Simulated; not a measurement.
CdI2-type ZrS2: what the numbers say

Level of theory: DFT, PBE, scalar-relativistic, no spin polarisation; plane waves to 420 eV with PAW datasets, Γ-centred 10×10×6 mesh, 0.05 eV Gaussian smearing; PAW files: the program's generated set soft_2.

The compound is reported in the structure type of the start.

The relaxed structure (symmetry read at 0.01 Å). The structure is trigonal, space group P-3m1 (No. 164). Conventional cell: a = 3.685 Å, b = 3.685 Å, c = 6.758 Å, α = 90.00°, β = 90.00°, γ = 120.00°. Around Zr (site symmetry -3m) lie 6 S at 2.57 Å. S (site symmetry 3m) has 3 Zr at 2.57 Å as nearest neighbours. (Neighbours are counted to 15 % beyond the shortest distance.)

Results at this level of theory:

| Item | Value |
| --- | --- |
| Volume | 26.49 Å³/atom |
| Band gap | 1.14 eV |
| Smallest direct gap | 1.69 eV |
| Bader charges | Zr 2.09; S -1.04 e |
| Formation energy from the elements (0 K, uncorrected) | -1.57 eV/atom |

Formal charges Zr⁴⁺, S²⁻ balance and leave closed shells on every ion, so a band insulator is expected, and the gap is 1.14 eV.

It is indirect: 1.14 eV, against 1.69 eV for the smallest direct gap. Within 0.6 eV of the edges the projected states are 95 % S 3p at the top of the valence band and 75 % Zr 4d at the bottom of the conduction band. Crossing the gap moves an electron from the anion's filled p shell to the metal's empty orbitals, as in polar semiconductors.

Shannon's ionic radii give a check on the bond lengths: Zr⁴⁺ with 6 neighbours 0.72 Å + S²⁻ 1.84 Å (six-fold value) = 2.56 Å against a computed mean of 2.57 Å. Sums and bonds agree within 3 %, so ion sizes set the bond lengths.

Problem. How ionic is it?

Solution. Bader charges against formal ones: Zr +2.09 (+4), S −1.04 (−2). The cations give up 52 % of the formal charge; Bader charges stay under formal ones because the anions' density reaches into the cations' basins, the more so the higher the formal charge and the softer the anion.

Kohn–Sham gaps of semilocal functionals lie under measured ones, often by a third or more. The structure is built of weakly bound layers, and this functional has no dispersion term, so their spacing and all that hangs on it (volume, the soft elastic constants, low modes, dielectric constants) are poorly given.

A run of the PBE single point behind this (3 atoms in its input) needed 20 s of wall time on 2 threads of Arm Neoverse V2, with a peak memory of 0.48 GiB. Launch command: `dft run input.yaml --threads 2 --pin off --max-ram 2662MiB --backend cpu --events-out ev --progress --plain --runs-dir out`. The host was shared with other jobs. The program was a development build.
